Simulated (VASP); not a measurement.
# Si (P6_3/mmc) in VASP: settings compared, part 2 of 2

VASP 6.6.1.

## Step 3: Relaxation of cell and atoms, r2SCAN

This run uses another cell than the first one, of 20.12 Å³/atom, 1.027 times its volume.

Input file INCAR:

```
PREC = Accurate ; ENCUT = 600
EDIFF = 1E-7 ; ISMEAR = 0
SIGMA = 0.03 ; LREAL = F
LASPH = T ; NELM = 80
ALGO = Normal ; ISIF = 3
LWAVE = F ; LCHARG = F
METAGGA = R2SCAN ; LMIXTAU = T
IBRION = 2 ; NSW = 90
EDIFFG = -0.005
```

Input file KPOINTS:

```
regular mesh
0
Gamma
  12 12 6
```

Input file POSCAR:

```
Si                                      
1.0
    3.8302098401      0.0000000000      0.0000000000
   -1.9151049200      3.3170590259     -0.0000000000
    0.0000000000      0.0000000000      6.3333300563
  Si            
     4
Direct
     0.6666666699999979    0.3333333300000021    0.0629642886299211
     0.3333333300000021    0.6666666699999979    0.5629642886299211
     0.6666666699999979    0.3333333300000021    0.4370357113700789
     0.3333333300000021    0.6666666699999979    0.9370357113700789
```

Potentials or basis: VASP PAW PBE potentials, release 64 (Si).

The run is started by

```console
$ cat potpaw_PBE.64/Si/POTCAR > POTCAR
$ mpirun -np 1 vasp_std > vasp.out
```

OUTCAR:

```text
PREC = Accurate
   ENCUT = 600
   EDIFF = 1E-7
   ISMEAR = 0
   LREAL = F
   LASPH = T
   NELM = 80
   ISIF = 3
   METAGGA = R2SCAN
   IBRION = 2
   NSW = 90
   EDIFFG = -0.005

 ion  position               nearest neighbor table
   1  0.667  0.333  0.063-   4 2.35   4 2.35   4 2.35   3 2.37
   2  0.333  0.667  0.563-   3 2.35   3 2.35   3 2.35   4 2.37
   3  0.667  0.333  0.437-   2 2.35   2 2.35   2 2.35   1 2.37
   4  0.333  0.667  0.937-   1 2.35   1 2.35   1 2.35   2 2.37

  LATTYP: Found a hexagonal cell.
 ALAT       =     3.8302098401
 C/A-ratio  =     1.6535203868

  Lattice vectors:

 A1 = (   3.8302098401,   0.0000000000,   0.0000000000)
 A2 = (  -1.9151049200,   3.3170590259,   0.0000000000)
 A3 = (   0.0000000000,   0.0000000000,   6.3333300563)

Analysis of symmetry for initial positions (statically):
=====================================================================
 Subroutine PRICEL returns:
 Original cell was already a primitive cell.

 Routine SETGRP: Setting up the symmetry group for a
 hexagonal supercell.

[... 233 lines left out ...]
      1      -6.8166      2.00000
      2      -4.4197      2.00000
      3      -1.5709      2.00000
      4       4.3538      2.00000
      5       4.3538      2.00000
      6       5.5839      2.00000
      7       5.9605      2.00000
      8       5.9605      2.00000
      9       7.3431      0.00000
     10       8.1335      0.00000
     11       8.1335      0.00000
     12       8.5147      0.00000
[... 331 lines left out ...]
 k-point    24 :       0.3333   -0.0000    0.1667
  band No.  band energies     occupation
      1      -5.4190      2.00000
      2      -3.4633      2.00000
      3      -1.3561      2.00000
      4       1.0487      2.00000
      5       1.1697      2.00000
      6       3.1009      2.00000
      7       4.0261      2.00000
      8       4.5311      2.00000
      9       6.8940      0.00000
     10       8.2390      0.00000
     11       8.7879      0.00000
     12       9.7623      0.00000

 [... further k-points ...]
[... 5 lines left out ...]
  --------------------------------------------------------------------------------------
  -------------------------------------------------------------------------------------
  Total       -0.0035399     -0.0035399      0.0011793     -0.0000000      0.0000000     -0.0000000
  in kB       -0.0704882     -0.0704882      0.0234831     -0.0000000      0.0000000     -0.0000000
  external PRESSURE =      -0.0391645 kB  Pullay stress =       0.0000000 kB

 VOLUME and BASIS-vectors are now :
 -----------------------------------------------------------------------------
  energy-cutoff  :      600.00
  volume of cell :       80.46
      direct lattice vectors                 reciprocal lattice vectors
     3.829317520 -0.000000000 -0.000000000     0.261143140  0.150771062 -0.000000000
    -1.914658760  3.316286254  0.000000000     0.000000000  0.301542124 -0.000000000
     0.000000000  0.000000000  6.335969893     0.000000000 -0.000000000  0.157829033

 POSITION                                       TOTAL-FORCE (eV/Angst)
 -----------------------------------------------------------------------------------
      1.91466      1.10543      0.39940         0.000000      0.000000      0.003889
     -0.00000      2.21086      3.56738        -0.000000      0.000000      0.003889
      1.91466      1.10543      2.76859         0.000000     -0.000000     -0.003889
     -0.00000      2.21086      5.93657        -0.000000     -0.000000     -0.003889
 -----------------------------------------------------------------------------------
    total drift:                               -0.000001      0.000001     -0.000000

  FREE ENERGIE OF THE ION-ELECTRON SYSTEM (eV)
  ---------------------------------------------------
  free  energy   TOTEN  =       -35.0480567671 eV

  energy  without entropy=      -35.0480567671  energy(sigma->0) =      -35.04805677

 reached required accuracy - stopping structural energy minimisation
```

OSZICAR:

```text
N       E                     dE             d eps       ncg     rms          rms(c)
DAV:   1     0.232271579877E+02    0.23227E+02   -0.68647E+03  1824   0.126E+03
DAV:   2    -0.347642461327E+02   -0.57991E+02   -0.53205E+02  2480   0.157E+02
[... 18 lines left out ...]
   1 F= -.35048032E+02 E0= -.35048032E+02  d E =-.350480E+02
       N       E                     dE             d eps       ncg     rms          rms(c)
DAV:   1    -0.350480710854E+02   -0.39510E-04   -0.40337E-04  1972   0.130E-01    0.157E-02
DAV:   2    -0.350480604282E+02    0.10657E-04   -0.17946E-05  2248   0.314E-02    0.776E-03
DAV:   3    -0.350480567476E+02    0.36806E-05   -0.10965E-05  2184   0.221E-02    0.263E-03
DAV:   4    -0.350480568413E+02   -0.93738E-07   -0.18799E-06  2056   0.975E-03    0.142E-03
DAV:   5    -0.350480567671E+02    0.74179E-07   -0.34083E-07  1928   0.651E-03
   2 F= -.35048057E+02 E0= -.35048057E+02  d E =-.251179E-04
```

It took 7.5 min on 1 thread of Intel Xeon Platinum 8259CL at 2.50GHz (Skylake/Cascade Lake), shared host; peak memory 0.28 GiB.

What came out:

| Quantity | Value |
| --- | --- |
| Free energy | -35.0481 eV |
| Energy gained by relaxing | 0.0 meV/atom |
| Ionic steps | 2 |
| Pressure after relaxing | 0.0 GPa |
| Largest force after relaxing | 0.004 eV/Å |
| Band gap on the k mesh | 0.62 eV, indirect (least direct gap 1.38 eV) |

Forces in eV/Å, atoms in the order of the input:
```
Si   0.000  0.000  0.004
Si   0.000  0.000  0.004
Si   0.000  0.000 -0.004
Si   0.000  0.000 -0.004
```

Final structure:
```yaml
crystal:
  lattice:
    - [3.82932, 0.00000, 0.00000]
    - [-1.91466, 3.31629, 0.00000]
    - [0.00000, 0.00000, 6.33597]
  atoms:
    - { symbol: Si, position: [0.66667, 0.33333, 0.06304] }
    - { symbol: Si, position: [0.33333, 0.66667, 0.56304] }
    - { symbol: Si, position: [0.66667, 0.33333, 0.43696] }
    - { symbol: Si, position: [0.33333, 0.66667, 0.93696] }
```

Caveat: the PAW data sets were made with another functional, which shifts forces and pressure a little. A k mesh can miss the band edges.

## Step 4: Relaxation of cell and atoms, PBE

Input file INCAR:

```
PREC = Accurate ; ENCUT = 600
EDIFF = 1E-6 ; ISMEAR = 0
SIGMA = 0.03 ; LREAL = False
LASPH = True ; NELM = 80
ALGO = Normal ; ISIF = 3
LWAVE = False ; LCHARG = False
GGA = PE ; IBRION = 2
NSW = 90 ; EDIFFG = -0.01
```

Input file KPOINTS:

```
Automatic mesh
0
Gamma
  12 12 6
```

Input file POSCAR:

```
Si
1.0
    3.7978212800      0.0000000000      0.0000000000
   -1.8989106400      3.2890097100      0.0000000000
    0.0000000000      0.0000000000      6.2695984500
Si
4
Direct
    0.6666666700      0.3333333300      0.0629012500
    0.3333333300      0.6666666700      0.5629012500
    0.6666666700      0.3333333300      0.4370987500
    0.3333333300      0.6666666700      0.9370987500
```

The run is started by

```console
$ cat potpaw_PBE.64/Si/POTCAR > POTCAR
$ mpirun -np 1 vasp_std > vasp.out
```

Run time: 55 s. Hardware: 1 thread of Intel Xeon 6975P-C (Granite Rapids), shared host; peak memory 0.23 GiB.

It converged, with:

| Property | Result |
| --- | --- |
| Free energy | -21.6553 eV |
| Relaxed volume | 20.43 Å³/atom |
| Relaxed cell | a = 3.851 Å, b = 3.851 Å, c = 6.363 Å, α = 90.00°, β = 90.00°, γ = 120.00° |
| Space group after relaxing (to 0.05 Å) | P6_3/mmc (No. 194) |
| Energy gained by relaxing | 10.5 meV/atom |
| Ionic steps | 3 |
| Pressure after relaxing | 0.0 GPa |
| Largest force after relaxing | 0.003 eV/Å |
| Band gap on the k mesh | 0.45 eV, indirect (least direct gap 0.99 eV) |

Forces in eV/Å, atoms in the order of the input:
```
Si   0.000  0.000 -0.003
Si   0.000  0.000 -0.003
Si   0.000  0.000  0.003
Si   0.000  0.000  0.003
```

The path:
```
step  energy change (eV)  largest force (eV/Å)  pressure (GPa)  volume (Å³)
   1              0.0000                0.0102            4.13        78.31
   2             -0.0222                0.0137           -2.49        84.18
   3             -0.0421                0.0033            0.00        81.70
```

Final structure:
```
CELL_PARAMETERS angstrom
3.85056 0.00000 0.00000
-1.92528 3.33468 0.00000
0.00000 0.00000 6.36309
ATOMIC_POSITIONS crystal
Si 0.66667 0.33333 0.06295
Si 0.33333 0.66667 0.56295
Si 0.66667 0.33333 0.43705
Si 0.33333 0.66667 0.93705
```

Levels at points of the mesh, in eV from the valence-band top:
| k point | band 6 | band 7 | band 8 | band 9 | band 10 | band 11 |
| --- | --- | --- | --- | --- | --- | --- |
| (0.00, 0.00, 0.00) | -0.34 | 0.00 | 0.00 | 0.99 | 2.02 | 2.02 |
| (0.50, 0.00, 0.00) | -3.00 | -2.92 | -1.42 | 0.45 | 2.33 | 3.02 |
| (0.00, 0.00, 0.50) | -0.91 | -0.91 | -0.91 | 1.77 | 1.77 | 2.98 |
| (0.50, 0.00, 0.50) | -2.42 | -2.38 | -2.38 | 0.92 | 0.92 | 1.70 |

A k mesh can miss the band edges.

## Step 5: Relaxation of cell and atoms, PBE

This run uses another cell than the first one, of 20.43 Å³/atom, 1.043 times its volume.

Input file INCAR:

```
PREC = Accurate ; ENCUT = 600
EDIFF = 1E-7 ; ISMEAR = 0
SIGMA = 0.03 ; LREAL = False
LASPH = True ; NELM = 80
ALGO = Normal ; ISIF = 3
LWAVE = False ; LCHARG = False
GGA = PE ; IBRION = 2
NSW = 90 ; EDIFFG = -0.005
```

KPOINTS is that of step 4.

Input file POSCAR:

```
Si                                      
1.0
    3.8505599159      0.0000000000      0.0000000000
   -1.9252799580      3.3346827086      0.0000000000
    0.0000000000      0.0000000000      6.3630943756
  Si            
     4
Direct
     0.6666666699999979    0.3333333300000021    0.0629478749771364
     0.3333333300000021    0.6666666699999979    0.5629478749771363
     0.6666666699999979    0.3333333300000021    0.4370521250228636
     0.3333333300000021    0.6666666699999979    0.9370521250228637
```

The run is started by

```console
$ cat potpaw_PBE.64/Si/POTCAR > POTCAR
$ mpirun -np 1 vasp_std > vasp.out
```

Wall time 30 s (1 thread of Intel Xeon 6975P-C (Granite Rapids), shared host); peak memory 0.24 GiB.

It converged, with:

- Free energy: -21.6555 eV
- Pressure after relaxing: 0.0 GPa
- Largest force after relaxing: 0.003 eV/Å
- Band gap on the k mesh: 0.45 eV, indirect (least direct gap 0.99 eV)

Forces on the atoms (eV/Å):
```
Si   0.000  0.000 -0.003
Si   0.000  0.000 -0.003
Si   0.000  0.000  0.003
Si   0.000  0.000  0.003
```

Final structure:
```xyz
4
Lattice="3.8506 0.0000 0.0000 -1.9253 3.3347 0.0000 0.0000 0.0000 6.3631" Properties=species:S:1:pos:R:3 pbc="T T T"
Si    1.9253    1.1116    0.4005
Si    0.0000    2.2231    3.5821
Si    1.9253    1.1116    2.7810
Si    0.0000    2.2231    5.9626
```

Levels at points of the mesh, in eV from the valence-band top:
```
           k point  band 5  band 6  band 7  band 8  band 9  band 10  band 11  band 12
(0.00, 0.00, 0.00)   -1.49   -0.34    0.00    0.00    0.99     2.02     2.02     2.32
(0.50, 0.00, 0.00)   -4.58   -3.00   -2.92   -1.42    0.45     2.33     3.02     3.13
(0.00, 0.00, 0.50)   -0.91   -0.91   -0.91   -0.91    1.77     1.77     2.99     2.99
(0.50, 0.00, 0.50)   -2.42   -2.42   -2.38   -2.38    0.92     0.92     1.70     1.70
```

Caveat: the relaxation stopped at its first step, so nothing moved. A k mesh can miss the band edges.
